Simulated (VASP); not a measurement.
# Zn (Im-3m) in VASP: single point with PBE

Aim: the single point of Zn with PBE.

Everything below comes from runs of VASP 6.6.1. Logs are shortened: lines on timing, memory, paths and dates and some standing lists are left out, and cuts for length are marked.

### Step 1. The crystal as given

The structure is cubic, space group Im-3m (No. 229). Conventional cell: a = 3.133 Å, b = 3.133 Å, c = 3.133 Å, α = 90.00°, β = 90.00°, γ = 90.00°. Zn (site symmetry m-3m) has 8 Zn at 2.71 Å as nearest neighbours.

This isn't the form of Zn at room conditions, which is hcp.

### Step 2. Single point, PBE

INCAR reads:

```
PREC = Accurate ; ENCUT = 520
EDIFF = 1E-6 ; ISMEAR = -1
SIGMA = 0.05 ; LREAL = F
LASPH = T ; NELM = 80
ALGO = Normal ; ISIF = 2
LWAVE = F ; LCHARG = F
GGA = PE ; NBANDS = 12
```

KPOINTS reads:

```
Automatic mesh
0
Gamma
  17 17 17
```

POSCAR reads:

```
Zn
1.0
   -1.5663937786      1.5663937786      1.5663937786
    1.5663937786     -1.5663937786      1.5663937786
    1.5663937786      1.5663937786     -1.5663937786
Zn
1
Direct
    0.0000000000      0.0000000000      0.0000000000
```

Potentials or basis: VASP PAW PBE potentials, release 64 (Zn).

Command:

```sh
$ cat potpaw_PBE.64/Zn/POTCAR > POTCAR
$ mpirun -np 1 vasp_std > vasp.out
```

OUTCAR:

```text
PREC = Accurate
   ENCUT = 520
   EDIFF = 1E-6
   ISMEAR = -1
   LREAL = F
   LASPH = T
   NELM = 80
   ISIF = 2
   GGA = PE

 ion  position               nearest neighbor table
   1  0.000  0.000  0.000-

  LATTYP: Found a body centered cubic cell.
 ALAT       =     3.1327875572

  Lattice vectors:

 A1 = (  -1.5663937786,   1.5663937786,   1.5663937786)
 A2 = (   1.5663937786,  -1.5663937786,   1.5663937786)
 A3 = (   1.5663937786,   1.5663937786,  -1.5663937786)

Analysis of symmetry for initial positions (statically):
=====================================================================
 Subroutine PRICEL returns:
 Original cell was already a primitive cell.

 Routine SETGRP: Setting up the symmetry group for a
 body centered cubic supercell.

 Subroutine GETGRP returns: Found 48 space group operations
 (whereof 48 operations were pure point group operations)
 out of a pool of 48 trial point group operations.

The static configuration has the point symmetry O_h .

Analysis of symmetry for dynamics (positions and initial velocities):
=====================================================================
 Subroutine PRICEL returns:
 Original cell was already a primitive cell.

 Routine SETGRP: Setting up the symmetry group for a
 body centered cubic supercell.

 Subroutine GETGRP returns: Found 48 space group operations
 (whereof 48 operations were pure point group operations)
 out of a pool of 48 trial point group operations.

The dynamic configuration has the point symmetry O_h .

 Subroutine INISYM returns: Found 48 space group operations
 (whereof 48 operations are pure point group operations),
 and found     1 'primitive' translations

----------------------------------------------------------------------------------------

                                     Primitive cell

  volume of cell :      15.3731

  direct lattice vectors                    reciprocal lattice vectors
    -1.566393779  1.566393779  1.566393779     0.000000000  0.319204536  0.319204536
     1.566393779 -1.566393779  1.566393779     0.319204536  0.000000000  0.319204536
     1.566393779  1.566393779 -1.566393779     0.319204536  0.319204536  0.000000000

  length of vectors
     2.713073609  2.713073609  2.713073609     0.451423385  0.451423385  0.451423385

  position of ions in fractional coordinates (direct lattice)
     0.000000000  0.000000000  0.000000000

  ion indices of the primitive-cell ions
   primitive index   ion index
                 1           1

----------------------------------------------------------------------------------------

 KPOINTS: Automatic mesh

Automatic generation of k-mesh.
 Grid dimensions read from file:
 generate k-points for:   17   17   17

 Generating k-lattice:

  Cartesian coordinates                     Fractional coordinates (reciprocal lattice)
     0.000000000  0.018776737  0.018776737     0.058823529  0.000000000  0.000000000
     0.018776737  0.000000000  0.018776737     0.000000000  0.058823529  0.000000000
     0.018776737  0.018776737  0.000000000     0.000000000  0.000000000  0.058823529

  Length of vectors
     0.026554317  0.026554317  0.026554317

  Shift w.r.t. Gamma in fractional coordinates (k-lattice)
     0.000000000  0.000000000  0.000000000

 Subroutine IBZKPT returns following result:
 ===========================================

 Found    165 irreducible k-points:

 Following reciprocal coordinates:
            Coordinates               Weight
  0.000000  0.000000  0.000000      1.000000
  0.058824  0.000000  0.000000     12.000000
  0.117647  0.000000  0.000000     12.000000
  0.176471  0.000000  0.000000     12.000000
  0.235294  0.000000  0.000000     12.000000
  0.294118  0.000000  0.000000     12.000000
[... 16 lines left out ...]
  0.411765  0.117647  0.000000     48.000000
  0.176471  0.176471  0.000000     24.000000
 [... further k-points ...]
   k-points           NKPTS =    165   k-points in BZ     NKDIM =    165   number of bands    NBANDS=     12
   number of dos      NEDOS =    301   number of ions     NIONS =      1
   total plane-waves  NPLWV =   8000
   dimension x,y,z NGX =    20 NGY =   20 NGZ =   20
   dimension x,y,z NGXF=    40 NGYF=   40 NGZF=   40
   ions per type =               1
   NGX,Y,Z   is equivalent  to a cutoff of  12.26, 12.26, 12.26 a.u.
   NGXF,Y,Z  is equivalent  to a cutoff of  24.51, 24.51, 24.51 a.u.
 SYSTEM =  unknown system
   PREC   = accura    normal or accurate (medium, high low for compatibility)
   ISTART =      0    job   : 0-new  1-cont  2-samecut
   ICHARG =      2    charge: 1-file 2-atom 10-const
   ISPIN  =      1    spin polarized calculation?
   LNONCOLLINEAR =      F non collinear calculations
   LSORBIT =      F    spin-orbit coupling
   LASPH  =      T    aspherical Exc in radial PAW
   ENCUT  =  520.0 eV  38.22 Ry    6.18 a.u.   5.04  5.04  5.04*2*pi/ulx,y,z
   NELM   =     80;   NELMIN=  2; NELMDL= -5     # of ELM steps
   EDIFF  = 0.1E-05   stopping-criterion for ELM
   LREAL  =      F    real-space projection
   EDIFFG = 0.1E-04   stopping-criterion for IOM
   NSW    =      0    number of steps for IOM
   IBRION =     -1    ionic relax: 0-MD 1-quasi-New 2-CG
   NFREE  =      0    steps in history (QN), initial steepest desc. (CG)
   ISIF   =      2    stress and relaxation
   ISYM   =      2    0-nonsym 1-usesym 2-fastsym
   POTIM  = 0.5000    time-step for ionic-motion
   TEBEG  =    0.0;   TEEND  =   0.0 temperature during run
   PSTRESS=    0.0 pullay stress
   NELECT =      12.0000    total number of electrons
   NUPDOWN=      -1.0000    fix difference up-down
   EMIN   =  10.00;   EMAX   =-10.00  energy-range for DOS
   EFERMI =   0.00;   METHOD = LEGACY
   ISMEAR =    -1;   SIGMA  =   0.05  broadening in eV -4-tet -1-fermi 0-gaus
   EFERMI_NEDOS =   21; number of points for ismear=-14 and -15
   IALGO  =     38    algorithm
   IMIX   =      4    mixing-type and parameters
     AMIX     =   0.40;   BMIX     =  1.00
     AMIX_MAG =   1.60;   BMIX_MAG =  1.00
  volume/ion in A,a.u.               =      15.37       103.74
  Fermi-wavevector in a.u.,A,eV,Ry     =   1.507351  2.848480 30.913880  2.272106
  Thomas-Fermi vector in A             =   2.617948
   LORBIT       =      0    0 simple, 1 ext, 2 COOP (PROOUT), +10 PAW based schemes
   GGA     = PE    functional components
   LHFCALC =     F    Hartree Fock is set to
   AEXX    =    0.0000 exact exchange contribution
   IVDW    =     0    specifies the selected vdW correction
   LEPSILON=     F    determine dielectric tensor
   LRPA    =     F    only Hartree local field effects (RPA)
 non-spin polarized calculation
  energy-cutoff  :      520.00
  volume of cell :       15.37
 maximum number of plane-waves:       425
   NGX =  9   NGY =  9   NGZ =  9

 number of electron      12.0000024 magnetization

 Free energy of the ion-electron system (eV)
  ---------------------------------------------------
  ext. energy  EPLUGINS =         0.00000000
  ---------------------------------------------------
  free energy    TOTEN  =        -1.02574727 eV

  energy without entropy =       -1.02329760  energy(sigma->0) =       -1.02452244

 E-fermi :   3.1235     XC(G=0): -11.5100

 val. band max:        3.1087270011   @ k =  -0.4118  -0.4706   0.0588
 cond. band min:       3.2151818203   @ k =   0.3529   0.2941   0.0000
 fundamental gap:      0.1064548193
 Fermi energy:         3.1234723554

 k-point     1 :       0.0000    0.0000    0.0000
  band No.  band energies     occupation
      1      -7.2532      2.00000
      2      -4.6455      2.00000
      3      -4.6455      2.00000
      4      -4.6455      2.00000
      5      -4.1446      2.00000
      6      -4.1446      2.00000
      7      22.1700      0.00000
      8      22.1700      0.00000
      9      22.1700      0.00000
     10      23.8806      0.00000
     11      23.8806      0.00000
     12      23.8806      0.00000

 k-point     2 :       0.0588    0.0000    0.0000
  band No.  band energies     occupation
      1      -7.1436      2.00000
      2      -4.6558      2.00000
      3      -4.6430      2.00000
      4      -4.6197      2.00000
      5      -4.1544      2.00000
      6      -4.1440      2.00000
      7      20.5829      0.00000
      8      21.3368      0.00000
      9      21.6780      0.00000
     10      22.8673      0.00000
     11      23.0324      0.00000
     12      23.6338      0.00000

 k-point     3 :       0.1176    0.0000    0.0000
  band No.  band energies     occupation
      1      -6.8202      2.00000
      2      -4.6852      2.00000
      3      -4.6342      2.00000
      4      -4.5449      2.00000
      5      -4.1785      2.00000
      6      -4.1420      2.00000
      7      17.6508      0.00000
      8      19.8994      0.00000
      9      20.5133      0.00000
     10      21.8854      0.00000
     11      22.1472      0.00000
     12      23.8059      0.00000
[... 286 lines left out ...]
 k-point    23 :       0.4118    0.1176    0.0000
  band No.  band energies     occupation
      1      -5.1904      2.00000
      2      -4.9135      2.00000
      3      -4.1912      2.00000
      4      -4.1732      2.00000
      5      -3.9245      2.00000
      6       0.5178      2.00000
      7       2.8456      1.99231
      8      11.5808      0.00000
      9      14.8509      0.00000
     10      20.0978      0.00000
     11      23.2155      0.00000
     12      28.1470      0.00000

 k-point    24 :       0.1765    0.1765    0.0000
  band No.  band energies     occupation
      1      -5.1331      2.00000
      2      -4.7410      2.00000
      3      -4.6361      2.00000
      4      -4.2450      2.00000
      5      -4.1098      2.00000
      6      -3.4214      2.00000
      7      10.9739      0.00000
      8      11.3738      0.00000
      9      16.2124      0.00000
     10      22.0615      0.00000
     11      22.7604      0.00000
     12      26.6017      0.00000

 [... further k-points ...]

------------------------ aborting loop because EDIFF is reached ----------------------------------------

  FORCE on cell =-STRESS in cart. coord.  units (eV):
  Direction    XX          YY          ZZ          XY          YZ          ZX
  --------------------------------------------------------------------------------------
  -------------------------------------------------------------------------------------
  Total        0.0309911      0.0309911      0.0309911      0.0000000      0.0000000     -0.0000000
  in kB        3.2298722      3.2298722      3.2298722      0.0000000      0.0000000     -0.0000000
  external PRESSURE =       3.2298722 kB  Pullay stress =       0.0000000 kB

 VOLUME and BASIS-vectors are now :
 -----------------------------------------------------------------------------
  energy-cutoff  :      520.00
  volume of cell :       15.37
      direct lattice vectors                 reciprocal lattice vectors
    -1.566393779  1.566393779  1.566393779     0.000000000  0.319204536  0.319204536
     1.566393779 -1.566393779  1.566393779     0.319204536  0.000000000  0.319204536
     1.566393779  1.566393779 -1.566393779     0.319204536  0.319204536  0.000000000

 POSITION                                       TOTAL-FORCE (eV/Angst)
 -----------------------------------------------------------------------------------
      0.00000      0.00000      0.00000        -0.000000     -0.000000     -0.000000
 -----------------------------------------------------------------------------------
    total drift:                                0.000000     -0.000000     -0.000000

  FREE ENERGIE OF THE ION-ELECTRON SYSTEM (eV)
  ---------------------------------------------------
  free  energy   TOTEN  =        -1.0257472738 eV

  energy  without entropy=       -1.0232975997  energy(sigma->0) =       -1.02452244
```

Run time: 24 s. Hardware: 1 thread of Intel Xeon Platinum 8488C (Sapphire Rapids), shared host; peak memory 0.14 GiB.

Results:

```
Free energy            : -1.0257 eV
Pressure               : 0.3 GPa
Band gap on the k mesh : none (metal or under the smearing width)
```
